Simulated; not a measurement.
Method: DFT PBE, scalar-relativistic, plane waves, PAW. Settings: cutoff 420 eV, Γ-centred meshes spaced at most about 0.3 Å⁻¹, and about 0.25 Å⁻¹ or finer for metals (2π included), Gaussian smearing. No spin polarisation in the final relaxations.

Temperature and zero-point effects are left out.

Compare these two cells of In2GaN3, each relaxed at this level.

A.

```yaml
crystal:
  lattice:
    - [-1.62700, 1.62700, 6.84437]
    - [1.62700, -1.62700, 6.84437]
    - [1.62700, 1.62700, -6.84437]
  atoms:
    - { symbol: In, position: [0.83782, 0.83782, 0.00000] }
    - { symbol: In, position: [0.16218, 0.16218, 0.00000] }
    - { symbol: Ga, position: [0.50000, 0.50000, 0.00000] }
    - { symbol: N, position: [0.00000, 0.00000, 0.00000] }
    - { symbol: N, position: [0.34182, 0.34182, 0.00000] }
    - { symbol: N, position: [0.65818, 0.65818, 0.00000] }
```

B.

```yaml
crystal:
  lattice:
    - [3.45920, 0.00000, 0.00000]
    - [-1.72960, 2.99576, 0.00000]
    - [0.00000, 0.00000, 16.93362]
  atoms:
    - { symbol: In, position: [0.66667, 0.33333, 0.50481] }
    - { symbol: In, position: [0.66667, 0.33333, 0.82963] }
    - { symbol: In, position: [0.33333, 0.66667, 0.00481] }
    - { symbol: In, position: [0.33333, 0.66667, 0.32963] }
    - { symbol: Ga, position: [0.66667, 0.33333, 0.16876] }
    - { symbol: Ga, position: [0.33333, 0.66667, 0.66876] }
    - { symbol: N, position: [0.66667, 0.33333, 0.28393] }
    - { symbol: N, position: [0.66667, 0.33333, 0.63479] }
    - { symbol: N, position: [0.66667, 0.33333, 0.95808] }
    - { symbol: N, position: [0.33333, 0.66667, 0.13479] }
    - { symbol: N, position: [0.33333, 0.66667, 0.45808] }
    - { symbol: N, position: [0.33333, 0.66667, 0.78393] }
```

**Question.** Which is lower in energy, and by how much?

**Answer.** B is lower, by 0.31 eV/atom. A has In and Ga ordered on rock salt sites, space group I4/mmm (No. 139), 12.1 Å³/atom and no gap on its mesh; B has In and Ga ordered on wurtzite sites, space group P6_3mc (No. 186), 14.6 Å³/atom and no gap. Counting N atoms around Ga and In (those within 1.25 times the shortest such distance or 1.15 times the sum of covalent radii), A has In 6, Ga 6 and B has In 4, Ga 4. The lower one is the more open, so pressure narrows the difference. In A, In is surrounded by 5 N at 2.22–2.30 Å and 1 N at 2.46 Å; Ga has 2 N at 2.17 Å and 4 N at 2.30 Å; N on a site of symmetry 4/mmm is surrounded by 2 In at 2.22 Å and 4 Ga at 2.30 Å; 1 more site not described. In B, around In on its first site lie 4 N at 2.15–2.20 Å; Ga is surrounded by 1 N at 1.95 Å and 3 N at 2.08 Å; around N on its first site lie 1 Ga at 1.95 Å and 3 In at 2.14 Å; 3 more sites not described. Both come from invented guesses. A third cell relaxed alike, in I-4m2, lies 15 meV/atom below the lower of the two.

The zero gap of I4/mmm, P6_3mc may come from the functional, which often closes small gaps. Cells relaxed within their symmetry can be saddle points.

Cost: 3 of the runs behind this (PBE cell relaxation; inputs of 6 to 12 atoms) needed 2.1 to 4.3 min of wall time each, on one thread of Arm Neoverse V2. Launch command: `dft run input.yaml --threads 1 --pin off --max-ram 2560MiB --backend cpu --events-out ev --progress --plain --runs-dir out`. The hosts were shared, so the times are rough. The program was a development build.
